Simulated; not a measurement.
Method: DFT PBE, scalar-relativistic, plane waves, PAW. All cells share a 420 eV cutoff and Γ-centred k meshes spaced at most about 0.3 Å⁻¹ (2π included). No spin polarisation.

All energies are static (0 K, no zero-point motion).

**Question.** Order these relaxed structures of Sn₃GeO₄ by energy, lowest first, with the energy over the lowest of them.
A.

```
Sn Ge O
1.0
     3.94100   -3.72551    0.00000
     3.94100    3.72551    0.00000
    -0.08858    0.00000    5.12630
Sn Ge O
3 1 4
Direct
  0.99834 0.49636 0.77360
  0.49636 0.99834 0.77360
  0.49722 0.49722 0.24052
  0.96653 0.96653 0.21304
  0.29916 0.29916 0.96054
  0.73686 0.73686 0.03902
  0.21719 0.79141 0.00150
  0.79141 0.21719 0.00150
```

B.

```
Sn Ge O
1.0
     2.71627   -2.70865    0.00000
     2.71627    2.70865    0.00000
    -0.09982    0.00000    9.87555
Sn Ge O
3 1 4
Cartesian
  1.3075 0.0000 8.6320
  1.3226 0.0000 3.5377
  4.0227 0.0000 6.2875
  3.8359 0.0000 1.3780
  2.7580 1.3081 2.3760
  2.6630 -1.3554 7.4575
  2.6630 1.3554 7.4575
  2.7580 -1.3081 2.3760
```

C.

```
Sn Ge O
1.0
     5.17735    0.00000    0.00000
    -0.07846    5.54855    0.00000
    -0.02302   -0.21874    5.76363
Sn Ge O
3 1 4
Direct
  0.94329 0.54517 0.22117
  0.44832 0.97808 0.21661
  0.43961 0.45504 0.77300
  0.94032 0.04088 0.80090
  0.80616 0.35111 0.91095
  0.31949 0.62636 0.09517
  0.81790 0.87946 0.07433
  0.28490 0.12390 0.90788
```

**Answer.** C (0 meV/atom), A (26 meV/atom), B (39 meV/atom). Forms: C P1; A Cm; B Cm. Counting O atoms around Ge and Sn (those within 1.25 times the shortest such distance or 1.15 times the sum of covalent radii, 1.27 where that leaves under three; a plus sign parts nearer from farther groups; a slash parts the counts of unlike sites): C has Sn 3, Ge 3; A has Sn 2+2/4, Ge 3; B has Sn 4, Ge 2+2. Origin: A and B, invented; C, invented, then shaken at random and relaxed again. Shaken at random and relaxed again, B came back.

Weakly bound directions are ill-defined at this level, which has no dispersion term (P1, Cm at 18.8 Å³/atom, Cm at 18.2 Å³/atom), and this can change margins and order among such cells. Cells without such a test can be saddle points. Some types were kept out of the candidates beforehand, so the set may lack a known form.
